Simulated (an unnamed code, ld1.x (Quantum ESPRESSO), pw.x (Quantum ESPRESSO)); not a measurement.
From atom to crystal: PAW potential for Cs

| Quantity | Value |
| --- | --- |
| Element | caesium |
| Generator | ld1.x (Quantum ESPRESSO) 7.5 |
| Type | PAW |
| Functional | PBEsol |
| Relativity | scalar-relativistic |
| Frozen core | [Kr] 4d10 |
| Valence charge | 9 |
| Reference configuration | 5s2 5p6 5d0 6s1 6p0 |
| Partial waves | 5s (bound): rcut 2.25, rcutus 2.40 bohr; 6s (bound): rcut 2.25, rcutus 2.40 bohr; 5p (bound): rcut 3.55, rcutus 3.85 bohr; 6p (bound, empty): rcut 3.55, rcutus 3.85 bohr; 5d (bound, empty): rcut 3.30, rcutus 4.30 bohr; 5d channel at 0.35 Ry: rcut 3.30, rcutus 4.30 bohr |
| Local potential | all-electron potential smoothed inside 3.55 bohr (lloc = -2) |
| Core correction | Bessel-smoothed model core inside 2.40 bohr |
| Augmentation charge | BESSEL, radius 2.00 bohr |

Atomic tests: cutoffs needed: 8 Ry and 10 Ry (the cutoffs (Ry, on a coarse ladder) from which the occupation-weighted sum of valence levels, in a spherical-Bessel basis at the reference potential, stays within 10 and 1 mRy of its value at 400 Ry); ghost test: no extra level below or beside the all-electron valence levels (s, p, d, f tested) (spherical-Bessel basis up to 400 Ry, 20 bohr box); configuration tests: test run stopped at test 4 of 7 (negative rho).

Crystal test: fcc Cs in pw.x 7.5, no spin, 8³ k-points, Fermi–Dirac smearing 0.01 Ry, cutoffs 40/320 Ry. The reference is all-electron LAPW (unnamed code) with the same functional, mesh and smearing; V0 and B0 come from Birch–Murnaghan fits to the pressures at five volumes. Errors are pseudo minus all-electron; Δ is the rms difference of the E(V) curves that follow from these fits, minima aligned, over ±6 % about the mean V0. Mesh and smearing are coarse, so the numbers serve the comparison and aren't converged zero-temperature values; the lattice is a test structure that the element need not adopt.

```json
{"V (Å³/atom)": "103.692", "P all-electron (GPa)": "0.11", "P pseudo (GPa)": "0.11"}
{"V (Å³/atom)": "106.420", "P all-electron (GPa)": "0.05", "P pseudo (GPa)": "0.05"}
{"V (Å³/atom)": "109.149", "P all-electron (GPa)": "-0.00", "P pseudo (GPa)": "-0.00"}
{"V (Å³/atom)": "111.878", "P all-electron (GPa)": "-0.05", "P pseudo (GPa)": "-0.05"}
{"V (Å³/atom)": "114.606", "P all-electron (GPa)": "-0.09", "P pseudo (GPa)": "-0.09"}
```

All-electron: a0 = 7.583 Å (V0 = 109.03 Å³/atom), B0 = 2.0 GPa.

Pseudopotential: mean pressure error (GPa): +0.00; a0 (Å): 7.584; a0 error (%): +0.01; B0 error (%): +0.1; Δ (meV/atom): 0.0. Atomic configuration tests: test run stopped at test 4 of 7 (negative rho).

Task: At the middle volume, how do free energy and pressure move when the wave cutoff is lowered (ecutrho held at 320 Ry)?

Result:

```csv
cutoff (Ry),shift of F (meV/atom),shift of P (GPa)
18,+1.5,-0.00
24,+0.4,+0.00
32,+0.2,-0.00
```

The run at the middle volume (29 k-points, 16 iterations) took about 43 s on one core of a shared host (Neoverse-V2, 96 threads, 371 GiB, load 49).
